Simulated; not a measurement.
All numbers below come from DFT PBE, scalar-relativistic, plane waves, PAW. Several structures of BP4 were relaxed, and the powder pattern of one of them was computed from 10° to 70° in 2θ (λ = 1.5406 Å; lines under 1 % are left out).

Cu Kα1 powder pattern (kinematic, no thermal factors).
| 2θ (°) | relative intensity |
| --- | --- |
| 25.61 | 1 |
| 27.54 | 80 |
| 36.53 | 100 |
| 37.96 | 2 |
| 45.90 | 11 |
| 46.35 | 68 |
| 52.62 | 32 |
| 56.86 | 9 |
| 60.04 | 9 |
| 60.41 | 30 |
| 69.50 | 20 |

**Question.** Which structure gives it?
1.

```cif
data_structure
_symmetry_space_group_name_H-M 'P6/mmm'
_symmetry_Int_Tables_number 191
_cell_length_a 4.1332
_cell_length_b 4.1332
_cell_length_c 4.9472
_cell_angle_alpha 90.000
_cell_angle_beta 90.000
_cell_angle_gamma 120.000
_cell_volume 73.19
loop_
_atom_site_label
_atom_site_type_symbol
_atom_site_symmetry_multiplicity
_atom_site_Wyckoff_symbol
_atom_site_fract_x
_atom_site_fract_y
_atom_site_fract_z
_atom_site_occupancy
B1 B 1 b 0.00000 0.00000 0.50000 1
P1 P 4 h 0.33333 0.66667 0.26915 1
```

2.

```cif
data_structure
_symmetry_space_group_name_H-M 'I4/mmm'
_symmetry_Int_Tables_number 139
_cell_length_a 4.9156
_cell_length_b 4.9156
_cell_length_c 6.4718
_cell_angle_alpha 90.000
_cell_angle_beta 90.000
_cell_angle_gamma 90.000
_cell_volume 156.38
loop_
_atom_site_label
_atom_site_type_symbol
_atom_site_symmetry_multiplicity
_atom_site_Wyckoff_symbol
_atom_site_fract_x
_atom_site_fract_y
_atom_site_fract_z
_atom_site_occupancy
B1 B 2 a 0.00000 0.00000 0.00000 1
P1 P 4 e 0.00000 0.00000 0.28254 1
P2 P 4 d 0.00000 0.50000 0.25000 1
```

3.

```cif
data_structure
_symmetry_space_group_name_H-M 'P4/mmm'
_symmetry_Int_Tables_number 123
_cell_length_a 4.1605
_cell_length_b 4.1605
_cell_length_c 5.1755
_cell_angle_alpha 90.000
_cell_angle_beta 90.000
_cell_angle_gamma 90.000
_cell_volume 89.59
loop_
_atom_site_label
_atom_site_type_symbol
_atom_site_symmetry_multiplicity
_atom_site_Wyckoff_symbol
_atom_site_fract_x
_atom_site_fract_y
_atom_site_fract_z
_atom_site_occupancy
B1 B 1 c 0.50000 0.50000 0.00000 1
P1 P 2 f 0.50000 0.00000 0.00000 1
P2 P 2 g 0.00000 0.00000 0.23438 1
```

**Answer.** 2. Its strongest line, at 2θ = 36.53°, has d = λ/(2 sin θ) = 2.458 Å and is the (2 0 0) reflection of the conventional I4/mmm cell with a = 4.916 Å, c = 6.472 Å. The others have their strongest lines at 43.8° (1); 17.1° (3).

The cells needn't be stable.
